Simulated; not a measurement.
# Bi, diamond: geometry optimisation

Method: DFT, r2SCAN, plane waves (500 eV) with PAW, scalar-relativistic. (PAW data from PBE, frozen cores regenerated.)

k-point mesh 8×8×8, Fermi-Dirac smearing 0.1 eV, no spin polarisation. Cell and atoms relax.

Starting structure:

```
CELL_PARAMETERS angstrom
0.00000 3.50330 3.50330
3.50330 0.00000 3.50330
3.50330 3.50330 0.00000
ATOMIC_POSITIONS crystal
Bi 0.12500 0.12500 0.12500
Bi 0.87500 0.87500 0.87500
```

Problem. What cell does the relaxation end in?

Solution. Fd-3m with a = 7.237 Å; 47.37 Å³ per atom against 43.00 at the start (10.2 %).

Problem. How much energy does the relaxation gain?

Solution. 48.6 meV per atom.

Path of the relaxation (the plane waves are chosen anew near the end, which can shift the energy a little):

| step | E − E(final) (meV/atom) | V (Å³/atom) | P (GPa) | max force (eV/Å) |
| --- | --- | --- | --- | --- |
| 0 | 48.57 | 42.996 | 3.84 | 0.000 |
| 1 | 10.83 | 49.653 | -1.34 | 0.000 |
| 2 | 1.02 | 47.742 | -0.23 | 0.000 |
| 3 | 0.73 | 47.370 | 0.02 | 0.000 |
| 4 | 0.00 | 47.370 | 0.03 | 0.000 |

Cost: the r2SCAN relaxation behind this (2 atoms in its input) took 54 s on one thread of Intel Xeon Platinum 8259CL (Skylake/Cascade Lake). Launch command: `dft run input.yaml --threads 1 --pin off --max-ram 3584MiB --backend cpu --events-out ev --progress --plain --runs-dir out`. The host was shared, and the program was a development build.
